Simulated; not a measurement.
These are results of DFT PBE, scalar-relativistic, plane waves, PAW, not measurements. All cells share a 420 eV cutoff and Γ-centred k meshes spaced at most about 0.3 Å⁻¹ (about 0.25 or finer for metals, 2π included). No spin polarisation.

These are static total energies at zero pressure.

Question: Order these relaxed structures of Li₂ScS₂ by energy, lowest first, with the energy over the lowest of them.
A.

```
Li Sc S
1.0
     1.83960    1.06209    8.98579
    -1.83960    1.06209    8.98579
     0.00000   -2.12418    8.98579
Li Sc S
2 1 2
Direct
  0.43087 0.43087 0.43087
  0.56913 0.56913 0.56913
  0.00000 0.00000 0.00000
  0.27624 0.27624 0.27624
  0.72376 0.72376 0.72376
```

B.

```
Li Sc S
1.0
    -1.83019    2.26469    6.06685
     1.83019   -2.26469    6.06685
     1.83019    2.26469   -6.06685
Li Sc S
2 1 2
Cartesian
  0.0000 0.0000 9.5260
  0.0000 0.0000 2.6077
  0.0000 0.0000 6.0669
  1.8302 0.0000 4.2986
  0.0000 2.2647 1.7683
```

C.

```
Li Sc S
1.0
     3.81047    0.00000    0.00000
    -1.90524    3.29997    0.00000
     0.00000    0.00000    6.43598
Li Sc S
2 1 2
Direct
  0.33333 0.66667 0.63257
  0.66667 0.33333 0.36743
  0.00000 0.00000 0.00000
  0.33333 0.66667 0.23885
  0.66667 0.33333 0.76115
```

D.

```
Li Sc S
1.0
     1.84016    1.06242    6.96599
    -1.84016    1.06242    6.96599
     0.00000   -2.12483    6.96599
Li Sc S
2 1 2
Direct
  0.36911 0.36911 0.36911
  0.63089 0.63089 0.63089
  0.50000 0.50000 0.50000
  0.24502 0.24502 0.24502
  0.75498 0.75498 0.75498
```

Answer: C (0 meV/atom), A (60 meV/atom), D (98 meV/atom), B (130 meV/atom). Forms: C P-3m1; A R-3m; D R-3m; B Immm. Counting S atoms around Li and Sc (those within 1.25 times the shortest such distance or 1.15 times the sum of covalent radii): C has Li 4, Sc 6; A has Li 3, Sc 6; D has Li 4, Sc 6; B has Li 4, Sc 4. All come from invented guesses.

No dispersion correction is applied, so the spacing and binding between layers, chains or molecules are poorly described (R-3m at 21.1 Å³/atom), and this can change margins and order among such cells. In P-3m1, R-3m at 21.1 Å³/atom, R-3m at 16.3 Å³/atom, Immm an odd number of electrons in the primitive cell allows no gap without spin; a larger cell or a magnetic state could open one. A magnetic state wasn't ruled out in cells without spin, among them P-3m1, R-3m at 21.1 Å³/atom, R-3m at 16.3 Å³/atom, Immm. Cells relaxed within their symmetry can be saddle points. Some structure types and database cells were kept out of the candidates from the start, so a known form may be missing.
